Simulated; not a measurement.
Method: DFT PBE, scalar-relativistic, plane waves, PAW. Settings: cutoff 420 eV, Γ-centred meshes spaced at most about 0.3 Å⁻¹, and about 0.25 Å⁻¹ or finer for metals (2π included), Gaussian smearing. No spin polarisation.

These are static total energies at zero pressure.

Compare these two cells of HfGa₂As₂, each relaxed at this level.

A.

```cif
data_structure
_symmetry_space_group_name_H-M 'P6mm'
_symmetry_Int_Tables_number 183
_cell_length_a 4.6322
_cell_length_b 4.6322
_cell_length_c 5.4379
_cell_angle_alpha 90.000
_cell_angle_beta 90.000
_cell_angle_gamma 120.000
_cell_volume 101.05
loop_
_atom_site_label
_atom_site_type_symbol
_atom_site_symmetry_multiplicity
_atom_site_Wyckoff_symbol
_atom_site_fract_x
_atom_site_fract_y
_atom_site_fract_z
_atom_site_occupancy
Hf1 Hf 1 a 0.00000 0.00000 0.09247 1
Ga1 Ga 2 b 0.33333 0.66667 0.79034 1
As1 As 2 b 0.33333 0.66667 0.30424 1
```

B.

```cif
data_structure
_symmetry_space_group_name_H-M 'I4/mmm'
_symmetry_Int_Tables_number 139
_cell_length_a 3.6200
_cell_length_b 3.6200
_cell_length_c 15.4098
_cell_angle_alpha 90.000
_cell_angle_beta 90.000
_cell_angle_gamma 90.000
_cell_volume 201.93
loop_
_atom_site_label
_atom_site_type_symbol
_atom_site_symmetry_multiplicity
_atom_site_Wyckoff_symbol
_atom_site_fract_x
_atom_site_fract_y
_atom_site_fract_z
_atom_site_occupancy
Hf1 Hf 2 a 0.00000 0.00000 0.00000 1
Ga1 Ga 4 d 0.00000 0.50000 0.25000 1
As1 As 4 e 0.00000 0.00000 0.41253 1
```

Question: Which form is favoured at zero pressure, and by what margin per atom?

Answer: B is lower, by 78 meV/atom. A has space group P6mm (No. 183), 20.2 Å³/atom and no gap on its mesh; B has space group I4/mmm (No. 139), 20.2 Å³/atom and no gap. Counting As atoms around Ga and Hf (those within 1.25 times the shortest such distance or 1.15 times the sum of covalent radii, 1.27 where that leaves under three; the shortest distance is added where it exceeds 1.18 times the sum of covalent radii), A has Hf 6, Ga 2 and B has Hf 8, Ga 4 from 3.1 Å. Both come from invented guesses. The lowest form computed isn't among them: it has space group P-3m1 (No. 164), 22.0 Å³/atom and lies 181 meV/atom below the best shown.

These runs have no spin–orbit coupling, which can matter for Hf. Cells relaxed within their symmetry can be saddle points. Some types were kept out of the candidates beforehand, so the set may lack a known form.
